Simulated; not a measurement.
Level of theory: DFT PBE, scalar-relativistic, plane waves, PAW. All cells share a 420 eV cutoff and Γ-centred k meshes spaced at most about 0.3 Å⁻¹ (about 0.25 or finer for metals, 2π included). No spin polarisation.

Temperature and zero-point effects are left out.

Two relaxed structures of Sb3S2:

A.

```xyz
5
Lattice="4.2796 2.4708 2.2337 -4.2796 2.4708 2.2337 0.0000 -4.9416 2.2337" Properties=species:S:1:pos:R:3 pbc="T T T"
Sb    2.1398    1.2354    1.1169
Sb   -2.1398    1.2354    1.1169
Sb    0.0000   -2.4708    1.1169
S     0.0000    0.0000    4.6914
S     0.0000    0.0000    2.0098
```

B.

```xyz
5
Lattice="3.0807 1.7786 4.0850 -3.0807 1.7786 4.0850 0.0000 -3.5573 4.0850" Properties=species:S:1:pos:R:3 pbc="T T T"
Sb    0.0000    1.7786    4.0850
Sb   -1.5403   -0.8893    4.0850
Sb    1.5403   -0.8893    4.0850
S     0.0000    0.0000    1.9771
S     0.0000    0.0000   10.2780
```

Problem. Which is lower in energy, and by how much?

Solution. A is lower, by 159 meV/atom. A has space group R-3m (No. 166), 28.3 Å³/atom and no gap on its mesh; B has space group R-3m (No. 166), 26.9 Å³/atom and no gap. Even the lower one lies +0.10 eV/atom against the reference forms of the elements (uncorrected), so neither is stable at this level. In A, Sb has 2 S at 2.63 Å; S has 3 Sb at 2.63 Å and 1 S at 2.68 Å. In B, Sb has 2 S at 2.76 Å and 4 Sb at 3.08 Å; around S lie 3 Sb at 2.76 Å. Both come from invented guesses. The lowest form computed isn't among them: it has the anti-tetradymite type, space group R-3m (No. 166), 26.4 Å³/atom and lies 167 meV/atom below the best shown.

No dispersion correction is applied, so the spacing and binding between layers, chains or molecules are poorly described (R-3m at 26.9 Å³/atom), and this can change margins and order among such cells. Spin–orbit coupling, which can matter for Sb, is left out. In R-3m at 28.3 Å³/atom, R-3m at 26.9 Å³/atom an odd number of electrons in the primitive cell allows no gap without spin; a larger cell or a magnetic state could open one. Cells relaxed within their symmetry can be saddle points. Some structure types and database cells were kept out of the candidates from the start, so a known form may be missing.
